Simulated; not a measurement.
The calculation used an electronic-structure code, DFT PBE, scalar-relativistic, plane waves, PAW. Settings: cutoff 420 eV, Γ-centred meshes spaced at most about 0.3 Å⁻¹, and about 0.25 Å⁻¹ or finer for metals (2π included), Gaussian smearing. Spin is collinear.

Temperature and zero-point effects are left out.

Problem. Order these relaxed structures of CsVCoN₃ by energy, lowest first, with the energy over the lowest of them.
A.
(parallel moments up to 1.9 μB)
```
CELL_PARAMETERS angstrom
3.88907 0.00000 0.00000
0.00000 3.88907 0.00000
0.00000 0.00000 7.53819
ATOMIC_POSITIONS crystal
Cs 0.50000 0.50000 0.50000
V 0.50000 0.50000 0.00000
Co 0.00000 0.00000 0.00000
N 0.50000 0.00000 0.00000
N 0.00000 0.50000 0.00000
N 0.00000 0.00000 0.50000
```

B.
(parallel moments up to 2.4 μB)
```
CELL_PARAMETERS angstrom
5.60356 0.00000 0.00000
-2.80178 4.85282 0.00000
0.00000 0.00000 2.78598
ATOMIC_POSITIONS crystal
Cs 0.66667 0.33333 0.00000
V 0.33333 0.66667 0.00000
Co 0.00000 0.00000 0.00000
N 0.64313 0.82156 0.50000
N 0.17844 0.82156 0.50000
N 0.17844 0.35687 0.50000
```

C.
(parallel moments up to 1.1 μB)
```
CELL_PARAMETERS angstrom
3.76365 0.00000 0.00000
0.00000 3.76365 0.00000
0.00000 0.00000 7.26458
ATOMIC_POSITIONS crystal
Cs 0.50000 0.50000 0.81114
V 0.00000 0.00000 0.23128
Co 0.50000 0.50000 0.32652
N 0.00000 0.00000 0.00721
N 0.50000 0.00000 0.32562
N 0.00000 0.50000 0.32562
```

Solution. C (0 meV/atom), B (764 meV/atom), A (870 meV/atom). Forms: C P4mm; B P-6m2; A P4/mmm. Counting N atoms around Co, Cs and V (those within 1.25 times the shortest such distance or 1.15 times the sum of covalent radii; a plus sign parts nearer from farther groups): C has Cs 4, V 1+4, Co 4; B has Cs 12, V 6, Co 6; A has Cs 4, V 4, Co 4. All come from invented guesses.

The magnetic state reached may not be the lowest. Cells relaxed within their symmetry can be saddle points. Some types were kept out of the candidates beforehand, so the set may lack a known form.
